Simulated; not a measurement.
The calculation used DFT PBE, scalar-relativistic, plane waves, PAW. Cutoff 420 eV, Γ-centred meshes of about 0.25 Å⁻¹ or finer for metals and 0.3 Å⁻¹ for insulators (2π included), Gaussian smearing. No spin polarisation.

Temperature and zero-point effects are left out.

Compare these two cells of Cd₂SO, each relaxed at this level.

A.

```xyz
4
Lattice="3.9303 0.0000 0.0000 0.0000 3.9303 0.0000 0.0000 0.0000 5.4361" Properties=species:S:1:pos:R:3 pbc="T T T"
Cd    1.9651    0.0000    3.8462
Cd    0.0000    1.9651    1.5898
S     0.0000    0.0000    0.0000
O     1.9651    1.9651    2.7180
```

B.

```xyz
4
Lattice="3.9049 0.0000 0.0000 -1.9524 3.3817 0.0000 0.0000 0.0000 6.4128" Properties=species:S:1:pos:R:3 pbc="T T T"
Cd    0.0000    0.0000    3.4006
Cd    0.0000    2.2545    6.1880
S     0.0000    0.0000    0.8465
O     0.0000    2.2545    3.9808
```

Question: Which would you expect to be lower, and how large is the difference?

Answer: A is lower, by 25 meV/atom. A has S and O ordered on zinc blende sites, space group P-4m2 (No. 115), 21.0 Å³/atom and no gap on its mesh; B has S and O ordered on wurtzite sites, space group P3m1 (No. 156), 21.2 Å³/atom and no gap. Counting O or S atoms around Cd (for each partner element, those within 1.25 times its shortest distance or 1.15 times the sum of covalent radii, where it is the nearest in units of that sum or under 1.3), A and B both have Cd 4. Both come from trial cells of a structure search, whose lowest cell (Pna2_1, 20.9 Å³/atom) lies 44 meV/atom below the lower of the two.

The zero gap of P-4m2, P3m1 may come from the functional, which often closes small gaps. Trial moments fell under 0.15 μB along the way in P-4m2 and P3m1; another start might hold them. With atoms moved at random, A came back. B had no clear such test and can be a saddle point. Some structure types and database cells were kept out of the candidates from the start, so a known form may be missing.

Wall-clock times, where recorded: PBE single point (4 runs, 4 atoms), 6.1 to 7.6 s each; PBE cell relaxation (3 runs, 4 to 16 atoms), 37 s to 5 min each. They ran on one thread of AMD EPYC 9R45 (Zen 5). Launch command: `dft run input.yaml --threads 1 --pin off --max-ram 2560MiB --backend cpu --events-out ev --progress --plain --runs-dir out`. The times give a sense of scale, and aren't a controlled comparison. The hosts were shared, and the program was a development build.
